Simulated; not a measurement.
The cell is GaBSb₂, ordered on the zincblende lattice (Pmn2_1) with 8 atoms a cell; cell and atoms were relaxed with r2SCAN. The symmetry is Pmn2_1 (No. 31, orthorhombic); conventional cell a = 3.996 Å, b = 8.102 Å, c = 5.675 Å, 22.97 Å³ an atom. B has 4 Sb at 2.29–2.37 Å; Sb has 3 B at 2.30–2.37 Å and 1 Ga at 2.64 Å; Ga has 4 Sb at 2.58–2.64 Å; Sb has 1 B at 2.29 Å and 3 Ga at 2.58–2.63 Å.

```
B Sb Ga
1.0
     3.99572    0.00000    0.00000
     0.00000    8.10232    0.00000
     0.00000    0.00000    5.67549
B Sb Ga
2 4 2
Cartesian
  0.0000 4.9142 0.0304
  1.9979 3.1881 2.8681
  1.9979 4.8791 4.4293
  0.0000 3.2232 1.5915
  1.9979 1.2259 4.0495
  0.0000 6.8765 1.2117
  0.0000 1.1109 0.0041
  1.9979 6.9914 2.8418
```

3 runs of a plane-wave code on this cell differ in the functional (and in the settings that go with it). Levels are in eV from each run's valence top; v1 is the last filled band, c1 the first empty one.

Run A, mean stress -0.4 GPa (compression positive):
```tsv
point	v2	v1	c1	c2
Γ	-0.46	0.00	0.71	0.98
X	-1.96	-1.96	0.81	0.81
S	-3.14	-3.14	1.79	1.79
```

Run B, mean stress 0.0 GPa (compression positive):
```tsv
point	v2	v1	c1	c2
Γ	-0.47	0.00	0.35	0.61
X	-1.92	-1.92	0.48	0.48
S	-3.06	-3.06	1.42	1.42
```

Run C, mean stress +1.7 GPa (compression positive):
```tsv
point	v2	v1	c1	c2
Γ	-0.47	0.00	0.20	0.41
X	-1.82	-1.82	0.29	0.29
S	-2.92	-2.92	1.23	1.23
```

Question: Match the runs to PBE, r2SCAN, HSE06.

Answer: A is HSE06, B is r2SCAN, C is PBE. In order of the gap: PBE 0.13, r2SCAN 0.29, HSE06 0.65 eV. The stress vanishes for r2SCAN, which relaxed the cell.

The cell comes from a prototype generator: it can be a known phase or a hypothetical one. Spin polarisation is off.

Spin-orbit coupling is left out, which matters wherever the heavy atoms make up the band edges.

The program warns that its thresholds are loose for a hybrid's stress.

The meshes of the hybrids are coarse, so their gaps aren't converged to the digits shown.

Wall times with 8 atoms in the input: r2SCAN single point, 44 s; PBE band structure, 52 s; PBE relaxation, 2.7 min; r2SCAN relaxation, 3.3 min; HSE06 single point, 9.5 min. They ran on 4 threads of AMD EPYC (Zen 3). Launch command: `dft run input.yaml --threads 4 --pin off --max-ram 6451MiB --backend cpu --events-out ev --progress --plain --runs-dir out`. Each time covers all that its run computed. The hosts were shared with other jobs. The program was a development build.
